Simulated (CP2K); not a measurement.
**AlN at PBE/DZVP: moving one setting at a time**

Which settings matter? One reference run, then one change at a time; some changes are unwise on purpose.

Computed with CP2K 2026.2 (PBE/DZVP, atoms fixed, no spin polarisation, unless a step's input says otherwise).

**1. The starting structure**

Symmetry: F-43m, No. 216, cubic system. Conventional cell: a = 4.370 Å, b = 4.370 Å, c = 4.370 Å, α = 90.00°, β = 90.00°, γ = 90.00°. Around Al (site symmetry -43m) lie 4 N at 1.89 Å. N (site symmetry -43m) is surrounded by 4 Al at 1.89 Å.

Structure file:

```cif
data_structure
_symmetry_space_group_name_H-M 'P 1'
_symmetry_Int_Tables_number 1
_cell_length_a 3.0899
_cell_length_b 3.0899
_cell_length_c 3.0899
_cell_angle_alpha 60.000
_cell_angle_beta 60.000
_cell_angle_gamma 60.000
_cell_volume 20.86
loop_
_atom_site_label
_atom_site_type_symbol
_atom_site_fract_x
_atom_site_fract_y
_atom_site_fract_z
_atom_site_occupancy
Al1 Al 0.00000 0.00000 0.00000 1
N1 N 0.25000 0.25000 0.25000 1
```

The structure type (zincblende) is imposed and need not be the compound's stable one.

**2. The reference run**

A small atomic basis brings errors of its own in gap and pressure, and the grid adds noise to the pressure.

Contents of run.inp:

```
&GLOBAL
 PROJECT run
 RUN_TYPE ENERGY_FORCE
 PRINT_LEVEL LOW
&END GLOBAL
&FORCE_EVAL
 METHOD QS
 STRESS_TENSOR ANALYTICAL
 &DFT
  BASIS_SET_FILE_NAME BASIS_MOLOPT
  POTENTIAL_FILE_NAME GTH_POTENTIALS
  &QS
   EXTRAPOLATION USE_GUESS
  &END QS
  &MGRID
   CUTOFF 500
   REL_CUTOFF 50
  &END MGRID
  &XC
   &XC_FUNCTIONAL PBE
   &END XC_FUNCTIONAL
  &END XC
  &KPOINTS
   SCHEME MONKHORST-PACK 5 5 5
   SYMMETRY F
   FULL_GRID F
  &END KPOINTS
  &SCF
   ADDED_MOS 8
   EPS_SCF 1e-6
   MAX_SCF 80
   &DIAGONALIZATION
   &END DIAGONALIZATION
   &MIXING
    METHOD BROYDEN_MIXING
    ALPHA 0.3
   &END MIXING
   &SMEAR
    METHOD FERMI_DIRAC
    ELECTRONIC_TEMPERATURE [K] 232
   &END SMEAR
   &PRINT
    &ITERATION_INFO
    &END ITERATION_INFO
   &END PRINT
  &END SCF
  &PRINT
   &BAND_STRUCTURE
    FILE_NAME bands.bs
    ADDED_MOS 6
    &KPOINT_SET
     UNITS B_VECTOR
     SPECIAL_POINT 0.00000000 0.00000000 0.00000000
     NPOINTS 0
    &END KPOINT_SET
    &KPOINT_SET
     UNITS B_VECTOR
     SPECIAL_POINT -0.50000000 -0.50000000 0.00000000
     NPOINTS 0
    &END KPOINT_SET
    &KPOINT_SET
     UNITS B_VECTOR
     SPECIAL_POINT -0.37500000 -0.37500000 0.25000000
     NPOINTS 0
    &END KPOINT_SET
    &KPOINT_SET
     UNITS B_VECTOR
     SPECIAL_POINT -0.37500000 0.00000000 0.37500000
     NPOINTS 0
    &END KPOINT_SET
    &KPOINT_SET
     UNITS B_VECTOR
     SPECIAL_POINT 0.00000000 0.00000000 0.50000000
     NPOINTS 0
    &END KPOINT_SET
    &KPOINT_SET
     UNITS B_VECTOR
     SPECIAL_POINT -0.50000000 -0.25000000 0.25000000
     NPOINTS 0
    &END KPOINT_SET
    &KPOINT_SET
     UNITS B_VECTOR
     SPECIAL_POINT 0.00000000 0.50000000 0.50000000
     NPOINTS 0
    &END KPOINT_SET
   &END BAND_STRUCTURE
  &END PRINT
 &END DFT
 &SUBSYS
  &CELL
   A 3.08988187 0.00000000 0.00000000
   B 1.54494093 2.67591619 0.00000000
   C 1.54494093 0.89197206 2.52287798
  &END CELL
  &COORD
   SCALED
   Al -0.00000000 0.00000000 0.00000000
   N 0.25000000 0.25000000 0.25000000
  &END COORD
  &KIND Al
   BASIS_SET DZVP-MOLOPT-SR-GTH
   POTENTIAL GTH-PBE
  &END KIND
  &KIND N
   BASIS_SET DZVP-MOLOPT-SR-GTH
   POTENTIAL GTH-PBE
  &END KIND
 &END SUBSYS
 &PRINT
  &STRESS_TENSOR
  &END STRESS_TENSOR
  &FORCES
  &END FORCES
 &END PRINT
&END FORCE_EVAL
```

Command:

```bash
$ cp2k.psmp -i run.inp
```

Log, cut to the lines that bear on the results:

```text
[...]
 CP2K| version string:                                       CP2K version 2026.2
[...]
                             - Atoms:                                          2
[...]
                             - Spherical basis functions:                     26
[...]
 Number of electrons:                                                          8
[...]
     1 NoMix/Diag. 0.30E+00    0.5     1.62460910       -12.2549671620 -1.23E+01
[...]
    10 Broy./Diag. 0.30E+00    0.7     0.00000003       -12.1228712587  4.13E-06
  *** SCF run converged in    10 steps ***
[...]
  Overlap energy of the core charge distribution:               0.00000000030282
  Self energy of the core charge distribution:                -30.49251467522296
  Core Hamiltonian energy:                                      8.69060903773812
  Hartree energy:                                              13.13723360677984
  Exchange-correlation energy:                                 -3.45819922828888
  Electronic entropic energy:                                  -0.00000000000000
  Fermi energy:                                                 0.29316969631196
  Total energy:                                               -12.12287125869107
  Total energy (extrapolated to T->0):                        -12.12287125869107
[...]
 ENERGY| Total FORCE_EVAL ( QS ) energy [hartree]            -12.122871606055257
 FORCES| Atomic forces [hartree/bohr]
 FORCES|   Atom     x               y               z               |f|
 FORCES|      1 -2.58372282E-08 -1.67715885E-08  5.63474009E-08   6.42174286E-08
 FORCES|      2 -1.10822962E-07 -6.21858599E-08 -1.12146667E-07   1.69486534E-07
 FORCES| Sum    -1.36660190E-07 -7.89574484E-08 -5.57992665E-08
 FORCES| Total atomic force                                       1.67403239E-07
 STRESS| Analytical stress tensor [bar]
 STRESS|                        x                   y                   z
 STRESS|      x        4.00950004529E+04   2.70295882712E+00   1.91129335001E+00
 STRESS|      y        2.70295882712E+00   4.00924118007E+04   1.25577985129E+00
 STRESS|      z        1.91129335001E+00   1.25577985129E+00   4.00897905621E+04
 STRESS| 1/3 Trace                                             4.00924009386E+04
 STRESS| Determinant                                           6.44445490714E+13
[...]
```

Run time: 9 s. Hardware: 2 threads of Arm Neoverse V1, shared host; peak memory 0.22 GiB.

Gap 3.31 eV; pressure 4.0 GPa.

**3. Change: EPS_SCF = 1e-9**

run.inp: that of step 2 with these lines changed.

```diff
@@ -29,3 +29,3 @@
    ADDED_MOS 8
-   EPS_SCF 1e-6
+   EPS_SCF 1e-9
    MAX_SCF 80
```

Command:

```bash
$ cp2k.psmp -i run.inp
```

Log, cut to the lines that bear on the results:

```text
[...]
 CP2K| version string:                                       CP2K version 2026.2
[...]
                             - Atoms:                                          2
[...]
                             - Spherical basis functions:                     26
[...]
 Number of electrons:                                                          8
[...]
     1 NoMix/Diag. 0.30E+00    0.5     1.62460910       -12.2549671620 -1.23E+01
[...]
    15 Broy./Diag. 0.30E+00    0.7     2.7050E-10       -12.1228716043 -4.05E-09
  *** SCF run converged in    15 steps ***
[...]
  Overlap energy of the core charge distribution:               0.00000000030282
  Self energy of the core charge distribution:                -30.49251467522296
  Core Hamiltonian energy:                                      8.69060908213815
  Hartree energy:                                              13.13723313433752
  Exchange-correlation energy:                                 -3.45819914588892
  Electronic entropic energy:                                  -0.00000000000000
  Fermi energy:                                                 0.29316969508381
  Total energy:                                               -12.12287160433339
  Total energy (extrapolated to T->0):                        -12.12287160433339
[...]
 ENERGY| Total FORCE_EVAL ( QS ) energy [hartree]            -12.122871606055263
 FORCES| Atomic forces [hartree/bohr]
 FORCES|   Atom     x               y               z               |f|
 FORCES|      1 -2.58321966E-08 -1.67651138E-08  5.63440676E-08   6.42107886E-08
 FORCES|      2 -1.10827994E-07 -6.21923363E-08 -1.12143348E-07   1.69490004E-07
 FORCES| Sum    -1.36660190E-07 -7.89574501E-08 -5.57992803E-08
 FORCES| Total atomic force                                       1.67403244E-07
 STRESS| Analytical stress tensor [bar]
 STRESS|                        x                   y                   z
 STRESS|      x        4.00950070298E+04   2.70292549954E+00   1.91126978767E+00
 STRESS|      y        2.70292549954E+00   4.00924184586E+04   1.25575172290E+00
 STRESS|      z        1.91126978767E+00   1.25575172290E+00   4.00897971320E+04
 STRESS| 1/3 Trace                                             4.00924075401E+04
 STRESS| Determinant                                           6.44445809055E+13
[...]
```

It took 13 s on 2 threads of Arm Neoverse V1, shared host; peak memory 0.22 GiB.

Against the reference run the gap moves by 0.00 eV and the energy by 0.0 meV/atom.

**4. Change: KPOINTS = 3x3x3**

run.inp: that of step 3 with these lines changed.

```diff
@@ -23,3 +23,3 @@
   &KPOINTS
-   SCHEME MONKHORST-PACK 5 5 5
+   SCHEME MONKHORST-PACK 3 3 3
    SYMMETRY F
@@ -29,3 +29,3 @@
    ADDED_MOS 8
-   EPS_SCF 1e-9
+   EPS_SCF 1e-6
    MAX_SCF 80
```

Command:

```bash
$ cp2k.psmp -i run.inp
```

Log, cut to the lines that bear on the results:

```text
[...]
 CP2K| version string:                                       CP2K version 2026.2
[...]
                             - Atoms:                                          2
[...]
                             - Spherical basis functions:                     26
[...]
 Number of electrons:                                                          8
[...]
     1 NoMix/Diag. 0.30E+00    0.3     1.61372386       -12.2549671620 -1.23E+01
[...]
    10 Broy./Diag. 0.30E+00    0.5     0.00000004       -12.1156111820 -1.14E-06
  *** SCF run converged in    10 steps ***
[...]
  Overlap energy of the core charge distribution:               0.00000000030282
  Self energy of the core charge distribution:                -30.49251467522296
  Core Hamiltonian energy:                                      8.72272615168678
  Hartree energy:                                              13.12011076692654
  Exchange-correlation energy:                                 -3.46593342569484
  Electronic entropic energy:                                  -0.00000000000000
  Fermi energy:                                                 0.27999832153132
  Total energy:                                               -12.11561118200167
  Total energy (extrapolated to T->0):                        -12.11561118200167
[...]
 ENERGY| Total FORCE_EVAL ( QS ) energy [hartree]            -12.115611665176303
 FORCES| Atomic forces [hartree/bohr]
 FORCES|   Atom     x               y               z               |f|
 FORCES|      1 -2.77681516E-08  2.54188657E-08 -3.36530021E-09   3.77956905E-08
 FORCES|      2 -1.12118541E-07 -1.06225812E-07 -5.37436172E-08   1.63532464E-07
 FORCES| Sum    -1.39886692E-07 -8.08069459E-08 -5.71089174E-08
 FORCES| Total atomic force                                       1.71346076E-07
 STRESS| Analytical stress tensor [bar]
 STRESS|                        x                   y                   z
 STRESS|      x        4.42086543534E+04   2.72856099936E+00   1.92939972234E+00
 STRESS|      y        2.72856099936E+00   4.42055750615E+04   1.31488614236E+00
 STRESS|      z        1.92939972234E+00   1.31488614236E+00   4.42037139694E+04
 STRESS| 1/3 Trace                                             4.42059811281E+04
 STRESS| Determinant                                           8.63859468119E+13
[...]
```

Wall time 7.2 s (2 threads of Arm Neoverse V1, shared host); peak memory 0.22 GiB.

Against the reference run the gap moves by -0.10 eV and the energy by +98.8 meV/atom.

**5. Change: ALPHA = 0.6**

run.inp: that of step 4 with these lines changed.

```diff
@@ -23,3 +23,3 @@
   &KPOINTS
-   SCHEME MONKHORST-PACK 3 3 3
+   SCHEME MONKHORST-PACK 5 5 5
    SYMMETRY F
@@ -35,3 +35,3 @@
     METHOD BROYDEN_MIXING
-    ALPHA 0.3
+    ALPHA 0.6
    &END MIXING
```

Command:

```bash
$ cp2k.psmp -i run.inp
```

Log, cut to the lines that bear on the results:

```text
[...]
 CP2K| version string:                                       CP2K version 2026.2
[...]
                             - Atoms:                                          2
[...]
                             - Spherical basis functions:                     26
[...]
 Number of electrons:                                                          8
[...]
     1 NoMix/Diag. 0.60E+00    0.5     1.62460910       -12.2549671620 -1.23E+01
[...]
     9 Broy./Diag. 0.60E+00    0.7     0.00000046       -12.1228731798  1.61E-06
  *** SCF run converged in     9 steps ***
[...]
  Overlap energy of the core charge distribution:               0.00000000030282
  Self energy of the core charge distribution:                -30.49251467522296
  Core Hamiltonian energy:                                      8.69060744128403
  Hartree energy:                                              13.13723321609071
  Exchange-correlation energy:                                 -3.45819916230085
  Electronic entropic energy:                                  -0.00000000000000
  Fermi energy:                                                 0.29316969562227
  Total energy:                                               -12.12287317984626
  Total energy (extrapolated to T->0):                        -12.12287317984626
[...]
 ENERGY| Total FORCE_EVAL ( QS ) energy [hartree]            -12.122871606055268
 FORCES| Atomic forces [hartree/bohr]
 FORCES|   Atom     x               y               z               |f|
 FORCES|      1 -2.58323409E-08 -1.67652715E-08  5.63441724E-08   6.42109798E-08
 FORCES|      2 -1.10827858E-07 -6.21921851E-08 -1.12143450E-07   1.69489927E-07
 FORCES| Sum    -1.36660198E-07 -7.89574566E-08 -5.57992775E-08
 FORCES| Total atomic force                                       1.67403253E-07
 STRESS| Analytical stress tensor [bar]
 STRESS|                        x                   y                   z
 STRESS|      x        4.00950034432E+04   2.70292666610E+00   1.91127061017E+00
 STRESS|      y        2.70292666610E+00   4.00924148699E+04   1.25575238664E+00
 STRESS|      z        1.91127061017E+00   1.25575238664E+00   4.00897935462E+04
 STRESS| 1/3 Trace                                             4.00924039531E+04
 STRESS| Determinant                                           6.44445636080E+13
[...]
```

It took 8.3 s on 2 threads of Arm Neoverse V1, shared host; peak memory 0.22 GiB.

Against the reference run the gap moves by 0.00 eV and the energy by 0.0 meV/atom.

(Continued in part 2 of 2.)
